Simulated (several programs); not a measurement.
## InGaN2 (ordering on zincblende) from semi-empirical methods to plane-wave DFT

An ordered 4-atom cell of InGaN2 on the zincblende lattice (R3m), relaxed with r2SCAN in the unnamed code, was computed with several methods. It is trigonal, R3m (No. 160); conventional cell a = 3.354 Å, c = 16.571 Å, 13.46 Å³ an atom. Ga is surrounded by 4 N at 1.92–2.03 Å; In is surrounded by 4 N at 2.11–2.17 Å; N is surrounded by 3 Ga at 2.03 Å and 1 In at 2.17 Å; N is surrounded by 1 Ga at 1.92 Å and 3 In at 2.11 Å. No spin polarisation. The prototype was imposed, so other structures may be more stable.

```cif
data_structure
_symmetry_space_group_name_H-M 'R3m:H'
_symmetry_Int_Tables_number 160
_cell_length_a 3.3543
_cell_length_b 3.3543
_cell_length_c 16.5706
_cell_angle_alpha 90.000
_cell_angle_beta 90.000
_cell_angle_gamma 120.000
_cell_volume 161.46
loop_
_atom_site_label
_atom_site_type_symbol
_atom_site_symmetry_multiplicity
_atom_site_Wyckoff_symbol
_atom_site_fract_x
_atom_site_fract_y
_atom_site_fract_z
_atom_site_occupancy
Ga1 Ga 3 a 0.66667 0.33333 0.33230 1
In1 In 3 a 0.33333 0.66667 0.16614 1
N1 N 3 a 0.33333 0.66667 0.03508 1
N2 N 3 a 0.66667 0.33333 0.21648 1
```

Gaps and times are for a single point on this cell; volume and bulk modulus come from each method's own relaxation or energy curve at fixed shape, which is too stiff where a cell has free coordinates or axes. Times are rough, from shared hosts (AMD EPYC 7R43 64-Core Processor; NVIDIA H100 80GB HBM3), and each method has its own mesh and cell size. A dagger marks a closed or tiny gap in a crystal that DFT finds insulating: a failure of the method or a wrong SCF state. A double dagger marks a value from a curve with shape and coordinates held. PM6 (MOPAC), PM7 (MOPAC), GFN2-xTB (tblite) treat a cluster of cells at its zone centre, which samples few k points: where these miss a band edge, the gap comes out too large for that reason alone. Gaps from k meshes are read at a limited set of points (mesh, symmetry points, PBE's band edges), so each method's own least gap may be somewhat smaller. xTB and the PM methods were fitted mostly to molecules, and can miss a solid's gap by electronvolts. Minimal bases can be far off for gaps. Times of the plane-wave ladder aren't listed, since it ran on unlike processors and cards. GLLB-SC's gap includes the derivative discontinuity. G0W0 is at finite bands, cutoff and mesh. d marks a direct gap, i an indirect one (no mark: not told apart), a dash a value that wasn't computed or didn't pass its checks.

```csv
method,kind,gap (eV),own volume (Å³/atom),bulk modulus (GPa),atoms computed,processor time
light PBE (260 eV and a coarse mesh),light plane-wave,0.13 d,–,–,4,1.3 s
PM6 (MOPAC),semi-empirical,5.51,–,–,cluster,–
PBE,semilocal,0.23 d,13.89,142‡,4,–
PM7 (MOPAC),semi-empirical,5.48,–,–,cluster,–
r2SCAN,semilocal,0.53 d,13.46,164‡,4,–
GFN2-xTB (tblite),tight binding,0.88,12.46‡,118‡,cluster,–
PBE+SOC,semilocal,0.23 d,–,–,4,–
PBE/single zeta (GPAW),small basis,0.01†,–,–,4,–
G0W0@r2SCAN (180 eV screening cutoff),many-body,0.97,–,–,4,–
PBE/SZV (CP2K),small basis,0.31 d,14.55‡,136‡,4,–
GLLB-SC (GPAW),model potential,0.62,–,–,4,–
G0W0@HSE06 (180 eV screening cutoff),many-body,1.46,–,–,4,–
G0W0@PBE0 (180 eV screening cutoff),many-body,1.66,–,–,4,–
PBE/DZVP (CP2K),small basis,0.23 d,14.18‡,138‡,4,–
G0W0@PBE (260 eV screening cutoff),many-body,0.70,–,–,4,–
PBE0,hybrid,1.89 d,–,–,4,–
HSE06,hybrid,1.25 d,–,–,4,–
```

Against HSE06 (1.25 eV) and with closed or daggered gaps left aside, the nearest gap at the points sampled is that of G0W0@HSE06 (180 eV screening cutoff) (+0.21 eV) and the farthest that of PM6 (MOPAC) (+4.26 eV). HSE06 is only a yardstick of convenience, and nearness to it can be luck.

Volumes against r2SCAN's: PBE +3.2 %.

Runs without a result: GFN1-xTB (tblite) (single point).

Only the rows marked +SOC include spin-orbit coupling.
